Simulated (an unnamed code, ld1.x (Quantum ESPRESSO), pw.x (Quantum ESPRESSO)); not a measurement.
## From atom to crystal: TM potential for V (Z = 23)

```json
{
  "Element": "V",
  "Generator": "ld1.x (Quantum ESPRESSO) 7.5",
  "Type": "norm-conserving Troullier–Martins (Kleinman–Bylander form)",
  "Functional": "PBEsol",
  "Relativity": "scalar-relativistic",
  "Frozen core": "[Ar]",
  "Valence charge": "5",
  "Reference configuration": "3d3 4s2 4p0",
  "Partial waves": "4s (bound): rc 2.50 bohr; 3d (bound): rc 1.60 bohr; 4f channel at -0.15 Ry: rc 2.75 bohr; 4p (bound, empty): rc 2.95 bohr",
  "Local potential": "the p channel",
  "Core correction": "none"
}
```

Atomic tests: cutoffs needed: 80 Ry and 90 Ry (the cutoffs (Ry, on a coarse ladder) from which the occupation-weighted sum of valence levels, in a spherical-Bessel basis at the reference potential, stays within 10 and 1 mRy of its value at 400 Ry); ghost test: no extra level below or beside the all-electron valence levels (s, d, f, p tested) (spherical-Bessel basis up to 400 Ry, 20 bohr box); configuration tests: 2 of 7 tests not solved or not reliable.

Crystal test: bcc V in pw.x 7.5, no spin, 16³ k-points, Fermi–Dirac smearing 0.01 Ry, cutoffs 110/440 Ry. The reference is all-electron LAPW (unnamed code) with the same functional, mesh and smearing; V0 and B0 come from Birch–Murnaghan fits to the pressures at five volumes. Errors are pseudo minus all-electron; Δ is the rms difference of the E(V) curves that follow from these fits, minima aligned, over ±6 % about the mean V0. Mesh and smearing are coarse, so the numbers serve the comparison and aren't converged zero-temperature values; the lattice is a test structure that the element need not adopt.

```csv
V (Å³/atom),P all-electron (GPa),P pseudo (GPa)
12.276,12.20,40.11
12.599,6.29,32.06
12.922,1.03,24.88
13.245,-3.64,18.46
13.568,-7.79,12.73
```

All-electron: a0 = 2.962 Å (V0 = 12.99 Å³/atom), B0 = 194.1 GPa.

Pseudopotential: mean pressure error (GPa): +24.03. The pressure does not cross zero within the volumes sampled, so no fit is given. The largest radius (2.95 bohr) exceeds half the bond length (2.42 bohr), so the spheres overlap, which is one possible source of error among others. This is a poor potential for the solid. Atomic configuration tests: 2 of 7 tests not solved or not reliable. The logarithmic derivative shows an extra or strongly shifted pseudo pole above the reference energy (s near 0.11 Ry).

**Question.** At the middle volume, how do free energy and pressure move when the wave cutoff is lowered (ecutrho kept at four times it)?

**Answer.**

| cutoff (Ry) | shift of F (meV/atom) | shift of P (GPa) |
| --- | --- | --- |
| 50 | +5185.0 | -220.98 |
| 66 | +736.1 | -54.94 |
| 88 | +15.0 | -2.49 |

The run at the middle volume (145 k-points, 8 iterations) took about 33 s on one core of a shared host (Neoverse-V1, 32 threads, 247 GiB, load 10).
